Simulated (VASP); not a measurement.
# Settings for PbTe: optical spectrum of independent particles

PbTe, Fm-3m (no. 225), 2 atoms in the cell. LDA, independent-particle dielectric function; PAW potentials Pb_d, Te (LDA set). VASP 6.6.1.

Wanted: ε at zero frequency, electronic within 1 %; spectrum (imaginary part of ε) within 10 %.

POSCAR:
```
TePb
1.0
    0.0000000000      3.2310000000      3.2310000000
    3.2310000000      0.0000000000      3.2310000000
    3.2310000000      3.2310000000      0.0000000000
Pb Te
1 1
Direct
    0.0000000000      0.0000000000      0.0000000000
    0.5000000000      0.5000000000      0.5000000000
```

The series start from Bands in all (NBANDS): 20; Plane-wave cutoff (eV): 270; Energy points: 2000; k mesh: 7 × 7 × 7; Precision mode: Accurate; Electronic algorithm: Normal. Each series keeps the choices made before it, and each single choice may use up half of a tolerance. Times cover all steps of a run.

## Bands in all (NBANDS)

| Bands in all (NBANDS) | ε at zero frequency, electronic | Spectrum (imaginary part of ε), largest deviation against the largest value | Time (s) |
|---|---|---|---|
| 13 | 29.69 | 6.8 % | 10 |
| 16 | 30.45 | 0.54 % | 10 |
| 20 | 30.52 | 0.51 % | 11 |
| 26 | 30.56 | 0.36 % | 12 |
| 34 | 30.59 | 0.49 % | 13 |
| 50 (reference) | 30.62 | 0 % | 15 |

Chosen: 20, the loosest value from which every tighter one stays within half of the tolerance.

## Plane-wave cutoff (eV)

| Plane-wave cutoff (eV) | ε at zero frequency, electronic | Spectrum (imaginary part of ε), largest deviation against the largest value | Time (s) |
|---|---|---|---|
| 150 | 30.12 | 8.3 % | 9.8 |
| 180 | 30.17 | 3.3 % | 11 |
| 220 | 30.47 | 0.21 % | 13 |
| 270 | 30.52 | 0.44 % | 11 |
| 330 (reference) | 30.49 | 0 % | 16 |

Chosen: 220.

The chosen value ran slower here than the next tighter one.

## Energy points

| Energy points | ε at zero frequency, electronic | Spectrum (imaginary part of ε), largest deviation against the largest value | Time (s) |
|---|---|---|---|
| default | 30.47 | 0.89 % | 12 |
| 2000 | 30.47 | 0.11 % | 13 |
| 4000 (reference) | 30.47 | 0 % | 14 |

Chosen: default.

## k mesh

| k mesh | ε at zero frequency, electronic | Spectrum (imaginary part of ε), largest deviation against the largest value | Time (s) |
|---|---|---|---|
| 3 × 3 × 3 | 14.34 | 94 % | 9.8 |
| 4 × 4 × 4 | 47.9 | 103 % | 11 |
| 6 × 6 × 6 | 33.99 | 25 % | 11 |
| 7 × 7 × 7 | 30.47 | 40 % | 12 |
| 9 × 9 × 9 | 31.1 | 18 % | 13 |
| 12 × 12 × 12 | 31.93 | 16 % | 17 |
| 15 × 15 × 15 | 31.88 | 8.1 % | 19 |
| 17 × 17 × 17 | 31.91 | 10 % | 26 |
| 20 × 20 × 20 | 31.93 | 8.6 % | 33 |
| 25 × 25 × 25 (reference) | 31.94 | 0 % | 54 |

Chosen: 25 × 25 × 25; the next looser run is off by more than half of the tolerance, so convergence isn't shown beyond this value.

## Precision mode

| Precision mode | ε at zero frequency, electronic | Spectrum (imaginary part of ε), largest deviation against the largest value | Time (s) |
|---|---|---|---|
| Accurate | 31.94 | 0 % | 54 |
| Normal | 31.94 | 0.016 % | 33 |
| Single | 31.94 | 0.015 % | 39 |

Chosen: Normal, the fastest of those that stay within half of the tolerance.

## Electronic algorithm

| Electronic algorithm | ε at zero frequency, electronic | Spectrum (imaginary part of ε), largest deviation against the largest value |
|---|---|---|
| Normal | 31.94 | 0 % |
| Fast | 31.94 | 0.014 % |
| Exact | 31.94 | 0.0012 % |

Chosen: Normal.

## All choices together

| Input | ε at zero frequency, electronic | Spectrum (imaginary part of ε), largest deviation against the largest value | Time (s) |
|---|---|---|---|
| bands, energy points, smearing and complex shift left to the defaults, ground-state mesh (naive) | 30.32 | 29 % | 9.8 |
| chosen settings | 31.94 | 0.26 % | 33 |
| reference settings throughout | 32.06 | 0 % | 164 |

The chosen settings stay within the tolerance of the reference run, but the reference itself isn't shown to be converged in: k mesh.

## The input

INCAR.step1:
```
SYSTEM = TePb
PREC     = Normal         ! precision mode
ENCUT    = 220            ! plane-wave cutoff, eV
ISMEAR   = 0              ! smearing method
SIGMA    = 0.02           ! smearing width, eV
EDIFF    = 1E-7           ! SCF threshold, eV
LASPH    = .True.         ! aspherical terms in the spheres
KPAR     = 4            
LWAVE    = .False.        ! write WAVECAR
LCHARG   = .True.         ! write CHGCAR
GGA      = CA             ! functional
```

INCAR.step2:
```
SYSTEM = TePb
PREC     = Normal         ! precision mode
ENCUT    = 220            ! plane-wave cutoff, eV
ISMEAR   = 0              ! smearing method
SIGMA    = 0.05           ! smearing width, eV
EDIFF    = 1E-6           ! SCF threshold, eV
LASPH    = .True.         ! aspherical terms in the spheres
KPAR     = 4            
LWAVE    = .False.        ! write WAVECAR
LCHARG   = .False.        ! write CHGCAR
ICHARG   = 11             ! starting density
LOPTICS  = .True.         ! frequency-dependent dielectric function
NBANDS   = 20             ! bands
CSHIFT   = 0.1          
ALGO     = Normal         ! electronic algorithm
GGA      = CA             ! functional
```

KPOINTS.step1:
```
k-points
0
Gamma
  7 7 7
```

KPOINTS.step2:
```
Automatic mesh
0
Gamma
  25 25 25
  0 0 0
```

Commands (each step's output is kept before the next begins):
```
cat potpaw_LDA.64/Pb_d/POTCAR potpaw_LDA.64/Te/POTCAR > POTCAR
cp INCAR.step1 INCAR
cp KPOINTS.step1 KPOINTS
mpirun -np 4 vasp_std > vasp.out
cp INCAR.step2 INCAR
cp KPOINTS.step2 KPOINTS
mpirun -np 4 vasp_std > vasp.out
```

Limits: Spin-orbit coupling is left out, which can matter with atoms this heavy; the pull between electron and hole is left out; spectra are compared up to 12 eV.

The chosen input took VASP 6.6.1 33 s on 4 cores (AMD EPYC 7R43 (Zen 3)), a shared host.

## An input that fails: CSHIFT 1.5

It runs to its end, but against the unchanged starting input it is off by 36 % in the ε at zero frequency, electronic, 82 % in the spectrum (imaginary part of ε).

Changes against the starting input:
```
(step 2)
- CSHIFT = 0.1
+ CSHIFT = 1.5
```
